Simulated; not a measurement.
**Density of states of CuCl**

```yaml
crystal:
  lattice:
    - [3.82162, 0.00000, 0.00000]
    - [-1.91081, 3.30962, 0.00000]
    - [0.00000, 0.00000, 6.31572]
  atoms:
    - { symbol: Cu, position: [0.33333, 0.66667, 0.00309] }
    - { symbol: Cu, position: [0.66667, 0.33333, 0.50309] }
    - { symbol: Cl, position: [0.33333, 0.66667, 0.37291] }
    - { symbol: Cl, position: [0.66667, 0.33333, 0.87291] }
```

The cell was built from the wurtzite type and relaxed in the same program, and has space group P6_3mc; it needn't be a known or the stable phase.

Level of theory: DFT, PBE, all-electron LAPW, scalar-relativistic.

The runs use a Γ-centred 13×13×7 k mesh, Fermi–Dirac smearing of 0.03 eV, basis error target 1 meV/atom, no spin polarisation.

States per eV and cell, averaged over 0.4 eV, from -5.9 to 3.9 eV, with energies (bin centres) from the valence-band top; empty bins are left out. The partial columns, the largest 3 alone, are projections on Löwdin-orthogonalised atomic shells (those that the program's projection atoms carry: the occupied ones and, for some elements, an empty d or f shell; other empty shells have no column), summed over atoms of an element. Weights on diffuse s and p shells depend on that basis and aren't pure angular character.

```json
{"E (eV)": "-5.8", "total": "2.03", "Cu 3d": "0.18", "Cl 3p": "1.66", "Cu 4s": "0.15"}
{"E (eV)": "-5.4", "total": "5.62", "Cu 3d": "0.59", "Cl 3p": "4.86", "Cu 4s": "0.10"}
{"E (eV)": "-5.0", "total": "14.08", "Cu 3d": "2.30", "Cl 3p": "11.62", "Cu 4s": "0.05"}
{"E (eV)": "-1.8", "total": "4.27", "Cu 3d": "4.18", "Cl 3p": "0.02", "Cu 4s": "0.01"}
{"E (eV)": "-1.4", "total": "21.83", "Cu 3d": "21.26", "Cl 3p": "0.23", "Cu 4s": "0.08"}
{"E (eV)": "-1.0", "total": "11.19", "Cu 3d": "10.15", "Cl 3p": "0.76", "Cu 4s": "0.03"}
{"E (eV)": "-0.6", "total": "10.28", "Cu 3d": "8.49", "Cl 3p": "1.56", "Cu 4s": "0.05"}
{"E (eV)": "-0.2", "total": "2.44", "Cu 3d": "1.87", "Cl 3p": "0.53", "Cu 4s": "0.01"}
{"E (eV)": "0.6", "total": "0.01", "Cu 3d": "0.00", "Cl 3p": "0.00", "Cu 4s": "0.00"}
{"E (eV)": "1.0", "total": "0.07", "Cu 3d": "0.00", "Cl 3p": "0.01", "Cu 4s": "0.05"}
{"E (eV)": "1.4", "total": "0.15", "Cu 3d": "0.00", "Cl 3p": "0.02", "Cu 4s": "0.10"}
{"E (eV)": "1.8", "total": "0.25", "Cu 3d": "0.00", "Cl 3p": "0.03", "Cu 4s": "0.16"}
{"E (eV)": "2.2", "total": "0.39", "Cu 3d": "0.00", "Cl 3p": "0.06", "Cu 4s": "0.26"}
{"E (eV)": "2.6", "total": "0.61", "Cu 3d": "0.00", "Cl 3p": "0.09", "Cu 4s": "0.40"}
{"E (eV)": "3.0", "total": "1.44", "Cu 3d": "0.01", "Cl 3p": "0.18", "Cu 4s": "0.86"}
{"E (eV)": "3.4", "total": "1.83", "Cu 3d": "0.02", "Cl 3p": "0.23", "Cu 4s": "1.03"}
{"E (eV)": "3.8", "total": "2.02", "Cu 3d": "0.02", "Cl 3p": "0.25", "Cu 4s": "1.05"}
```

Task: Which of the resolved shells contributes most in the top eV of the valence band?

Result: Cu 3d, with 84 % of all states there; Cl 3p follows with 14 %.

Task: Where is the centre of the filled Cu 3d states between -14 eV and the top of the filled states?

Result: -1.42 eV from the valence-band top.

Run time: the run behind this (4 atoms in its input) took 3 min of wall time on one thread (processor not recorded). The program was a development build.
